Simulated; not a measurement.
## ThN in the rocksalt structure

**The experiment.** The Crystallography Open Database holds a cell as deposited of cubic ThN (space group Fm-3m), temperature not stated (1980): a = 5.150 Å, 17.07 Å³/atom.

Computed with an electronic-structure code (plane waves, PAW, 420 eV cutoff): PBE, scalar-relativistic, no spin polarisation, 12×12×12 k-mesh, Gaussian smearing of 0.05 eV; PAW files: the program's generated set soft_2.

```
Th N
1.0
     0.00000    2.58657    2.58657
     2.58657    0.00000    2.58657
     2.58657    2.58657    0.00000
Th N
1 1
Direct
  0.50000 0.50000 0.50000
  0.00000 0.00000 0.00000
```

The start was a prototype's sites filled with these elements; the Crystallography Open Database holds the compound in this structure.

The cell above was scaled in volume, its shape and atoms being fixed by the lattice's symmetry. Energies are counted from the cell above.

The cell is relaxed to zero pressure at this level.

```tsv
V (Å³/atom)	ΔE (meV/atom)	P from the stress (GPa)
16.353	32.10	11.36
16.613	16.51	7.93
16.959	3.96	3.75
17.305	0.00	-0.01
17.651	3.74	-3.39
17.997	14.43	-6.44
18.516	41.99	-10.46
19.036	81.55	-13.87
```

Do the energies and the pressures agree? Compare −ΔE/ΔV between neighbouring points (1 meV/Å³ = 0.1602 GPa) with the mean of their pressures.

```tsv
interval (Å³/atom)	−ΔE/ΔV (GPa)	mean P (GPa)
16.35 to 16.61	9.6	9.6
16.61 to 16.96	5.8	5.8
16.96 to 17.31	1.8	1.9
17.31 to 17.65	-1.7	-1.7
17.65 to 18.00	-4.9	-4.9
18.00 to 18.52	-8.5	-8.5
18.52 to 19.04	-12.2	-12.2
```
They differ by 0.06 GPa at most.

What do the two routes give for V0, B0 and B0′?

A third-order Birch–Murnaghan fit of the energies: V0 = 17.30 Å³/atom, B0 = 178 GPa, B0′ = 4.3. A polynomial of P in ln V, with B = −dP/d ln V at P = 0: V0 = 17.30 Å³/atom, B0 = 178 GPa, B0′ = 4.2.

B0·V0 = 178.4 GPa × 17.30 Å³ = 19.26 eV/atom sets the scale: near the minimum ΔE ≈ ½ B0 V0 x², with x = V/V0 − 1, and a pressure of 1.8 GPa squeezes the volume by about 1 %. At the ends of the curve: x = −5.5 % predicts 29.1 meV/atom and the run gives 32.1; x = +10.0 % predicts 96.5 meV/atom and the run gives 81.6. The lopsidedness is anharmonic: atoms resist being pushed together more than being pulled apart.

**Comparison.** The computed cell (5.173 Å, 17.31 Å³/atom) differs from the database's by +1.4 % in volume, about +0.4 % in length. PBE usually overestimates volumes by a few per cent.

Spin–orbit coupling, which matters for such heavy elements, is left out. The cell is a metal with an odd number of electrons, and spin polarisation wasn't tried.

Time and hardware: 8 of the runs behind this (PBE single point; inputs of 2 atoms) took 1.7 to 12 s of wall time each (median 1.9 s), on 2 threads (processor not recorded). The program was a development build.
